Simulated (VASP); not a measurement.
# CoO (Pm-3m) in VASP: notebook

The runs below take CoO through single point, with PBE+U, LDA+U, LDA.

Program: VASP 6.6.1. These are calculated values, not measurements. Logs are shortened: lines on timing, memory, paths and dates and some standing lists are left out, and cuts for length are marked.

### Step 1. Starting point

It takes space group Pm-3m (No. 221, cubic). Conventional cell: a = 2.571 Å, b = 2.571 Å, c = 2.571 Å, α = 90.00°, β = 90.00°, γ = 90.00°. Around Co (site symmetry m-3m) lie 8 O at 2.23 Å. Around O (site symmetry m-3m) lie 8 Co at 2.23 Å.

Measurements of this composition are mostly on another form, of space group No. 225.

### Step 2. Single point, PBE+U

INCAR reads:

```
SYSTEM = CoO
ALGO     = Fast           ! electronic algorithm
EDIFF    = 1E-7           ! SCF threshold, eV
ENCUT    = 520            ! plane-wave cutoff, eV
GGA      = PE             ! functional
ISIF     = 2              ! what is computed and relaxed
ISMEAR   = 0              ! smearing method
LASPH    = .TRUE.         ! aspherical terms in the spheres
LCHARG   = .FALSE.        ! write CHGCAR
LDAU     = .TRUE.         ! DFT+U
LDAUJ    = 0 0          
LDAUL    = 2 -1           ! shell
LDAUPRINT= 1            
LDAUTYPE = 2            
LDAUU    = 7 0            ! U, eV
LMAXMIX  = 4              ! l up to which the mixer works
LREAL    = .FALSE.        ! projectors in reciprocal space
LWAVE    = .FALSE.        ! write WAVECAR
NELM     = 100            ! most SCF steps
PREC     = Accurate       ! precision mode
SIGMA    = 0.05           ! smearing width, eV
```

KPOINTS reads:

```
k-points
0
G
  7 7 7
  0 0 0
```

POSCAR reads:

```
CoO
1.0
    2.5705263100      0.0000000000      0.0000000000
    0.0000000000      2.5705263100      0.0000000000
    0.0000000000      0.0000000000      2.5705263100
Co O
1 1
Direct
    0.0000000000      0.0000000000      0.0000000000
    0.5000000000      0.5000000000      0.5000000000
```

Potentials or basis: VASP PAW PBE potentials, release 64 (Co, O).

Started as:

```bash
cat potpaw_PBE.64/Co/POTCAR potpaw_PBE.64/O/POTCAR > POTCAR
mpirun -np 1 vasp_std > vasp.out
```

OUTCAR:

```text
SYSTEM = CoO
   EDIFF = 1E-7
   ENCUT = 520
   GGA = PE
   ISIF = 2
   ISMEAR = 0
   LASPH = .TRUE.
   LREAL = .FALSE.
   NELM = 100
   PREC = Accurate

 ion  position               nearest neighbor table
   1  0.000  0.000  0.000-   2 2.23   2 2.23   2 2.23   2 2.23   2 2.23   2 2.23   2 2.23   2 2.23

   2  0.500  0.500  0.500-   1 2.23   1 2.23   1 2.23   1 2.23   1 2.23   1 2.23   1 2.23   1 2.23

  LATTYP: Found a simple cubic cell.
 ALAT       =     2.5705263100

  Lattice vectors:

 A1 = (   2.5705263100,   0.0000000000,   0.0000000000)
 A2 = (   0.0000000000,   2.5705263100,   0.0000000000)
 A3 = (   0.0000000000,   0.0000000000,   2.5705263100)

Analysis of symmetry for initial positions (statically):
=====================================================================
 Subroutine PRICEL returns:
 Original cell was already a primitive cell.

 Routine SETGRP: Setting up the symmetry group for a
 simple cubic supercell.

 Subroutine GETGRP returns: Found 48 space group operations
 (whereof 48 operations were pure point group operations)
 out of a pool of 48 trial point group operations.

The static configuration has the point symmetry O_h .

Analysis of symmetry for dynamics (positions and initial velocities):
=====================================================================
 Subroutine PRICEL returns:
 Original cell was already a primitive cell.

 Routine SETGRP: Setting up the symmetry group for a
 simple cubic supercell.

 Subroutine GETGRP returns: Found 48 space group operations
 (whereof 48 operations were pure point group operations)
 out of a pool of 48 trial point group operations.

The dynamic configuration has the point symmetry O_h .

 Subroutine INISYM returns: Found 48 space group operations
 (whereof 48 operations are pure point group operations),
 and found     1 'primitive' translations

----------------------------------------------------------------------------------------

                                     Primitive cell

  volume of cell :      16.9850

  direct lattice vectors                    reciprocal lattice vectors
     2.570526310  0.000000000  0.000000000     0.389025390  0.000000000  0.000000000
     0.000000000  2.570526310  0.000000000     0.000000000  0.389025390  0.000000000
     0.000000000  0.000000000  2.570526310     0.000000000  0.000000000  0.389025390

  length of vectors
     2.570526310  2.570526310  2.570526310     0.389025390  0.389025390  0.389025390

  position of ions in fractional coordinates (direct lattice)
     0.000000000  0.000000000  0.000000000
     0.500000000  0.500000000  0.500000000

  ion indices of the primitive-cell ions
   primitive index   ion index
                 1           1
                 2           2

----------------------------------------------------------------------------------------

 KPOINTS: k-points

Automatic generation of k-mesh.
 Grid dimensions read from file:
 generate k-points for:    7    7    7

 Generating k-lattice:

  Cartesian coordinates                     Fractional coordinates (reciprocal lattice)
     0.055575056  0.000000000  0.000000000     0.142857143  0.000000000  0.000000000
     0.000000000  0.055575056  0.000000000     0.000000000  0.142857143  0.000000000
     0.000000000  0.000000000  0.055575056     0.000000000  0.000000000  0.142857143

  Length of vectors
     0.055575056  0.055575056  0.055575056

[... 42 lines left out ...]
   ISPIN  =      1    spin polarized calculation?
   LNONCOLLINEAR =      F non collinear calculations
   LSORBIT =      F    spin-orbit coupling
   LASPH  =      T    aspherical Exc in radial PAW
   ENCUT  =  520.0 eV  38.22 Ry    6.18 a.u.   4.78  4.78  4.78*2*pi/ulx,y,z
   NELM   =    100;   NELMIN=  2; NELMDL= -5     # of ELM steps
   EDIFF  = 0.1E-06   stopping-criterion for ELM
   LREAL  =      F    real-space projection
   EDIFFG = 0.1E-05   stopping-criterion for IOM
   NSW    =      0    number of steps for IOM
   IBRION =     -1    ionic relax: 0-MD 1-quasi-New 2-CG
   NFREE  =      0    steps in history (QN), initial steepest desc. (CG)
   ISIF   =      2    stress and relaxation
   ISYM   =      2    0-nonsym 1-usesym 2-fastsym
   POTIM  = 0.5000    time-step for ionic-motion
   TEBEG  =    0.0;   TEEND  =   0.0 temperature during run
   PSTRESS=    0.0 pullay stress
   NELECT =      15.0000    total number of electrons
   NUPDOWN=      -1.0000    fix difference up-down
   EMIN   =  10.00;   EMAX   =-10.00  energy-range for DOS
   EFERMI =   0.00;   METHOD = LEGACY
   ISMEAR =     0;   SIGMA  =   0.05  broadening in eV -4-tet -1-fermi 0-gaus
   EFERMI_NEDOS =   21; number of points for ismear=-14 and -15
   IALGO  =     68    algorithm
   IMIX   =      4    mixing-type and parameters
     AMIX     =   0.40;   BMIX     =  1.00
     AMIX_MAG =   1.60;   BMIX_MAG =  1.00
  volume/ion in A,a.u.               =       8.49        57.31
  Fermi-wavevector in a.u.,A,eV,Ry     =   1.570664  2.968124 33.565360  2.466984
  Thomas-Fermi vector in A             =   2.672363
   LORBIT       =      0    0 simple, 1 ext, 2 COOP (PROOUT), +10 PAW based schemes
 LDA+U is selected, type is set to LDAUTYPE =  2
   angular momentum for each species LDAUL =     2   -1
   U (eV)           for each species LDAUU =   7.0  0.0
   J (eV)           for each species LDAUJ =   0.0  0.0
   GGA     = PE    functional components
   LHFCALC =     F    Hartree Fock is set to
   AEXX    =    0.0000 exact exchange contribution
   IVDW    =     0    specifies the selected vdW correction
   LEPSILON=     F    determine dielectric tensor
   LRPA    =     F    only Hartree local field effects (RPA)
 non-spin polarized calculation
 RMM-DIIS sequential band-by-band and
 Gauss-broadening in eV      SIGMA  =   0.05
  energy-cutoff  :      520.00
  volume of cell :       16.99
 maximum number of plane-waves:       464
 NGX is ok and might be reduce to    20
   NGX =  9   NGY =  9   NGZ =  9

atom =   1  type =  1  l = 2

 onsite density matrix

spin component  1

  0.6185  0.0000  0.0000 -0.0000 -0.0000
  0.0000  0.6185 -0.0000 -0.0000  0.0000
  0.0000 -0.0000  0.9636 -0.0000 -0.0000
 -0.0000 -0.0000 -0.0000  0.6185 -0.0000
 -0.0000  0.0000 -0.0000 -0.0000  0.9636

spin component  2

  0.6185  0.0000  0.0000 -0.0000 -0.0000
  0.0000  0.6185 -0.0000 -0.0000  0.0000
  0.0000 -0.0000  0.9636 -0.0000 -0.0000
 -0.0000 -0.0000 -0.0000  0.6185 -0.0000
 -0.0000  0.0000 -0.0000 -0.0000  0.9636

 occupancies and eigenvectors

  o =  0.6185  v =  0.0000  0.4465  0.0000  0.8948 -0.0000  0.0000  0.0000  0.0000  0.0000  0.0000      0.0000  0.0000  0.0000  0.0000  0.0000  0.0000  0.0000  0.0000  0.0000  0.0000
  o =  0.6185  v =  0.0000  0.0000  0.0000  0.0000  0.0000  0.0000  0.4465  0.0000  0.8948 -0.0000      0.0000  0.0000  0.0000  0.0000  0.0000  0.0000  0.0000  0.0000  0.0000  0.0000
  o =  0.6185  v =  0.0000 -0.8948 -0.0000  0.4465  0.0000  0.0000  0.0000  0.0000  0.0000  0.0000      0.0000  0.0000  0.0000  0.0000  0.0000  0.0000  0.0000  0.0000  0.0000  0.0000
  o =  0.6185  v =  0.0000  0.0000  0.0000  0.0000  0.0000  0.0000 -0.8948 -0.0000  0.4465  0.0000      0.0000  0.0000  0.0000  0.0000  0.0000  0.0000  0.0000  0.0000  0.0000  0.0000
  o =  0.6185  v =  1.0000  0.0000  0.0000  0.0000  0.0000  0.0000  0.0000  0.0000  0.0000  0.0000      0.0000  0.0000  0.0000  0.0000  0.0000  0.0000  0.0000  0.0000  0.0000  0.0000
  o =  0.6185  v =  0.0000  0.0000  0.0000  0.0000  0.0000  1.0000  0.0000  0.0000  0.0000  0.0000      0.0000  0.0000  0.0000  0.0000  0.0000  0.0000  0.0000  0.0000  0.0000  0.0000
  o =  0.9636  v =  0.0000  0.0000  0.0000  0.0000  0.0000  0.0000 -0.0000  1.0000  0.0000 -0.0043      0.0000  0.0000  0.0000  0.0000  0.0000  0.0000  0.0000  0.0000  0.0000  0.0000
  o =  0.9636  v =  0.0000 -0.0000  1.0000  0.0000 -0.0043  0.0000  0.0000  0.0000  0.0000  0.0000      0.0000  0.0000  0.0000  0.0000  0.0000  0.0000  0.0000  0.0000  0.0000  0.0000
  o =  0.9636  v =  0.0000  0.0000  0.0000  0.0000  0.0000  0.0000  0.0000  0.0043  0.0000  1.0000      0.0000  0.0000  0.0000  0.0000  0.0000  0.0000  0.0000  0.0000  0.0000  0.0000
  o =  0.9636  v =  0.0000  0.0000  0.0043  0.0000  1.0000  0.0000  0.0000  0.0000  0.0000  0.0000      0.0000  0.0000  0.0000  0.0000  0.0000  0.0000  0.0000  0.0000  0.0000  0.0000

 number of electron      15.0000023 magnetization

 Free energy of the ion-electron system (eV)
  ---------------------------------------------------
  ext. energy  EPLUGINS =         0.00000000
  ---------------------------------------------------
  free energy    TOTEN  =        -5.90114444 eV

  energy without entropy =       -5.89822973  energy(sigma->0) =       -5.89968709

 E-fermi :   8.7659     XC(G=0): -13.2767

 val. band max:        8.7509964423   @ k =   0.4286   0.0000   0.0000
 cond. band min:       8.8084987240   @ k =   0.1429   0.1429   0.1429
 fundamental gap:      0.0575022816
 Fermi energy:         8.7659351652

 k-point     1 :       0.0000    0.0000    0.0000
  band No.  band energies     occupation
      1     -11.8409      2.00000
      2       3.7679      2.00000
      3       3.7679      2.00000
      4       5.9312      2.00000
      5       5.9312      2.00000
      6       5.9312      2.00000
      7       8.6551      1.99829
      8       8.6551      1.99829
      9       8.6551      1.99829
     10      10.7820      0.00000
     11      23.6212      0.00000
[... 253 lines left out ...]
 k-point    20 :       0.4286    0.4286    0.4286
  band No.  band energies     occupation
      1      -8.9999      2.00000
      2       1.9280      2.00000
      3       1.9281      2.00000
      4       2.1398      2.00000
      5       6.8213      2.00000
      6       6.8213      2.00000
      7       9.5697      0.00000
      8      10.0737      0.00000
      9      10.0737      0.00000
     10      16.6858      0.00000
     11      17.3994      0.00000

------------------------ aborting loop because EDIFF is reached ----------------------------------------

  FORCE on cell =-STRESS in cart. coord.  units (eV):
  Direction    XX          YY          ZZ          XY          YZ          ZX
  --------------------------------------------------------------------------------------
  -------------------------------------------------------------------------------------
  Total       -1.1846146     -1.1846146     -1.1846146      0.0000000     -0.0000000      0.0000000
  in kB     -111.7433043   -111.7433043   -111.7433043      0.0000000     -0.0000000      0.0000000
  external PRESSURE =    -111.7433043 kB  Pullay stress =       0.0000000 kB

 VOLUME and BASIS-vectors are now :
 -----------------------------------------------------------------------------
  energy-cutoff  :      520.00
  volume of cell :       16.99
      direct lattice vectors                 reciprocal lattice vectors
     2.570526310  0.000000000  0.000000000     0.389025390  0.000000000  0.000000000
     0.000000000  2.570526310  0.000000000     0.000000000  0.389025390  0.000000000
     0.000000000  0.000000000  2.570526310     0.000000000  0.000000000  0.389025390

 POSITION                                       TOTAL-FORCE (eV/Angst)
 -----------------------------------------------------------------------------------
      0.00000      0.00000      0.00000         0.000000      0.000000      0.000000
      1.28526      1.28526      1.28526         0.000000      0.000000      0.000000
 -----------------------------------------------------------------------------------
    total drift:                                0.000000      0.000000      0.000000

  FREE ENERGIE OF THE ION-ELECTRON SYSTEM (eV)
  ---------------------------------------------------
  free  energy   TOTEN  =        -5.9011444429 eV

  energy  without entropy=       -5.8982297319  energy(sigma->0) =       -5.89968709
```

It took 10 s on 1 thread of AMD EPYC 7R43 (Zen 3), shared host; peak memory 0.09 GiB.

What came out:

```yaml
Free_energy: -5.9011 eV
Pressure: -11.2 GPa
Band_gap_on_the_k_mesh: none (metal or under the smearing width)
```

Eigenvalues of the final occupation matrices:
| site | spin | trace | eigenvalues |
| --- | --- | --- | --- |
| site 1 d | 1 | 3.78 | 0.62 0.62 0.62 0.96 0.96 |
| site 1 d | 2 | 3.78 | 0.62 0.62 0.62 0.96 0.96 |

Caveat: an odd number of electrons without spin polarisation forces a metal; a magnetic or distorted state may lie lower; the run has no spin polarisation; U without spin polarisation on a metal has little footing.

### Step 3. Single point, LDA+U

INCAR, as its differences from that of step 2:

```diff
@@ -2,5 +2,4 @@
 ALGO     = Fast           ! electronic algorithm
-EDIFF    = 1E-7           ! SCF threshold, eV
+EDIFF    = 1E-6           ! SCF threshold, eV
 ENCUT    = 520            ! plane-wave cutoff, eV
-GGA      = PE             ! functional
 ISIF     = 2              ! what is computed and relaxed
@@ -14,3 +13,3 @@
 LDAUTYPE = 2            
-LDAUU    = 7 0            ! U, eV
+LDAUU    = 4 0            ! U, eV
 LMAXMIX  = 4              ! l up to which the mixer works
```

KPOINTS is that of step 2.

POSCAR is that of step 2.

Potentials or basis: VASP PAW LDA potentials, release 64 (Co, O).

Started as:

```bash
cat potpaw_LDA.64/Co/POTCAR potpaw_LDA.64/O/POTCAR > POTCAR
mpirun -np 1 vasp_std > vasp.out
```

Wall time 13 s (1 thread of AMD EPYC 7R43 (Zen 3), shared host); peak memory 0.08 GiB.

The run converged. Its results:

```
Free energy            : -10.2659 eV
Pressure               : -27.3 GPa
Band gap on the k mesh : none (metal or under the smearing width)
```

Levels at points of the mesh, in eV from the Fermi level:
```tsv
k point	band 5	band 6	band 7	band 8	band 9	band 10
(0.00, 0.00, 0.00)	-2.86	-2.86	-0.12	-0.12	-0.12	1.93
```

Eigenvalues of the final occupation matrices:
```
    site  spin  trace               eigenvalues
site 1 d     1   3.75  0.62 0.62 0.62 0.94 0.94
site 1 d     2   3.75  0.62 0.62 0.62 0.94 0.94
```

Caveat: an odd number of electrons without spin polarisation forces a metal; a magnetic or distorted state may lie lower; the run has no spin polarisation; U without spin polarisation on a metal has little footing.

[end of part 1 of 2]
